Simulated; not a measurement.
**OsO₂: levels along high-symmetry lines**

```
CELL_PARAMETERS angstrom
0.00000 2.43216 2.43216
2.43216 0.00000 2.43216
2.43216 2.43216 0.00000
ATOMIC_POSITIONS crystal
Os 0.00000 0.00000 0.00000
O 0.25000 0.25000 0.25000
O 0.75000 0.75000 0.75000
```

Atom numbers follow the list: Os1, O2, O3.

The structure comes from a relaxation in the same program, started in the fluorite type, and has space group Fm-3m. Whether it is a known phase or the ground state wasn't checked.

No spin–orbit coupling, which matters for the heavy atoms here.

Level of theory: DFT, PBE, all-electron LAPW, scalar-relativistic.

Numerical set-up: a Γ-centred 11×11×11 k mesh, Fermi–Dirac smearing of 0.03 eV, basis error target 1 meV/atom, no spin polarisation.

Points in fractions of the reciprocal vectors of this cell: Γ (0, 0, 0), X (0.5, 0, 0.5), U (0.625, 0.25, 0.625), K (0.375, 0.375, 0.75), L (0.5, 0.5, 0.5), W (0.5, 0.25, 0.75). The path joins them by straight lines in the order Γ–X–U–K–Γ–L–W–X; legs that retrace an earlier one aren't tabulated. Energies are in eV from the top of the valence band.

Problem. Is there a gap, and where are the band edges?

Solution. 0.96 eV, indirect from W (0.5, 0.25, 0.75) to L (0.5, 0.5, 0.5).

Problem. List the levels between -14 and 8 eV at the symmetry points.

Solution. 
Γ: -8.71 (×3), -2.90 (×3), -1.64 (×2), 4.38, 4.77 (×3)
X: -9.71, -6.45 (×2), -4.81 (×2), -2.12, -0.95, -0.62, 0.97, 2.77 (×2)
U: -9.04, -7.13, -6.35, -5.53, -4.39, -2.57, -0.64, -0.39, 1.41, 2.10, 3.03
K: -9.04, -7.13, -6.35, -5.53, -4.39, -2.57, -0.64, -0.39, 1.41, 2.10, 3.03
L: -7.63 (×2), -5.97, -5.24, -4.49 (×2), -1.14 (×2), 0.96, 4.04 (×2)
W: -8.50, -8.26, -5.60 (×2), -4.71, -2.34, -0.67, 0.00, 1.56 (×2), 2.95

Kohn–Sham gaps of semilocal functionals usually fall short of measured ones.

The run behind this (3 atoms in its input) needed 41 s of wall time on one thread (processor not recorded). The program was a development build.
